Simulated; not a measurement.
What a trial cell of TiSe relaxes into

Theory: DFT PBE, scalar-relativistic, plane waves, PAW. Cutoff 420 eV, Gaussian smearing, Γ-centred meshes. Cell and atoms relax first on a coarse mesh and then on a finer one. In between, the cell is made exact in the group found at 0.06 Å. In metals the finer mesh still leaves noise of several meV/atom or more. The steps can't lower the symmetry of their start. Collinear spin, starting moments Ti 1.0 μB; they died out on the coarse mesh, so the last step has no spin.

Recipe of this trial structure of TiSe: random cell by space group and Wyckoff sites (Pm-3m, No. 221). Its size is a rough estimate.

```
CELL_PARAMETERS angstrom
3.29660 0.00000 0.00000
0.00000 3.29660 0.00000
0.00000 0.00000 3.29660
ATOMIC_POSITIONS crystal
Ti 0.00000 0.00000 0.00000
Se 0.50000 0.50000 0.50000
```

The zero of energy is the elements' standard structures at the same level; no fitted shifts are applied.

Problem. Which structure results?

Solution. The symmetry stays Pm-3m (No. 221). The end has the caesium chloride type. The volume per atom shrinks by 8.2 %, from 17.9 to 16.4 Å³. The shortest distance goes from 2.85 Å (Ti–Se) to 2.77 Å (Ti–Se). Conventional cell: a = 3.204 Å. Around Ti lie 8 Se at 2.77 Å and 6 Ti at 3.20 Å; Se has 8 Ti at 2.77 Å and 6 Se at 3.20 Å.

```cif
data_structure
_symmetry_space_group_name_H-M 'P 1'
_symmetry_Int_Tables_number 1
_cell_length_a 3.2036
_cell_length_b 3.2036
_cell_length_c 3.2036
_cell_angle_alpha 90.000
_cell_angle_beta 90.000
_cell_angle_gamma 90.000
_cell_volume 32.88
loop_
_atom_site_label
_atom_site_type_symbol
_atom_site_fract_x
_atom_site_fract_y
_atom_site_fract_z
_atom_site_occupancy
Ti1 Ti 0.00000 0.00000 0.00000 1
Se1 Se 0.50000 0.50000 0.50000 1
```

Problem. Give its energy and gap.

Solution. The formation energy is −0.85 eV/atom. The gap on the 18×18×18 mesh of the 2-atom cell is 0 eV (a metal).

It lies below the elements, which doesn't yet make it stable against other compounds or structures.

The last run used Gaussian smearing of 0.10 eV. The reference form of Se is held partly by dispersion forces, which this level lacks. Symmetry constrained the relaxation, so the result can be a saddle point.

Wall-clock times with 2 atoms in the input, where recorded: PBE single point, 4.2 s; PBE cell relaxation (2 runs), 13 to 30 s each. They ran on one thread of Arm Neoverse V1. Launch command: `dft run input.yaml --threads 1 --pin off --max-ram 2048MiB --backend cpu --events-out ev --progress --plain --runs-dir out`. This isn't a like-for-like benchmark. The hosts were shared with other jobs. The program was a development build.
